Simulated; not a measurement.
## ScB: convergence with scf exx energy threshold

ScB:

```
CELL_PARAMETERS angstrom
2.76711 0.00000 0.00000
0.00000 2.76711 0.00000
0.00000 0.00000 2.76711
ATOMIC_POSITIONS crystal
Sc 0.50000 0.50000 0.50000
B 0.00000 0.00000 0.00000
```

The cell was built by a generator and needn't be a form met in nature.

| Item | Value |
| --- | --- |
| Program | unnamed code |
| Task | convergence study |
| Functional | PBE0 |
| Potentials or basis | built-in PAW |
| Cutoff | 420 eV (not typed: the program's choice for these potentials) |
| k mesh | 5 × 5 × 5 |
| Occupations | fermi-dirac, width 0.1 eV |
| Spin | no spin polarisation |

These are the settings of the first run; the series varies scf exx energy threshold, with any setting tied to it.

Hardware: 2 threads of Arm Neoverse V1, with other jobs on the host.

```tsv
scf exx energy threshold	energy less the tightest run, at zero smearing (meV/atom)	SCF cycles	CPU time (s)	peak memory (GiB)
0.01	0.00	20	13	0.59
0.001	0.00	20	13	0.59
0.0001	0.00	20	13	0.59
1e-05	0.00	19	13	0.59
1e-06	0.00	18	13	0.59
1e-07	0.00	22	15	0.59
```

Against the tightest run, the energy stays within 1 meV/atom from 0.01 on. The tightest run that finished is the yardstick and may itself not be fully converged.

Caveat, for the tightest run too: the k mesh is coarse (spacing up to 0.45 Å⁻¹), so the values aren't converged, least of all with exact exchange.
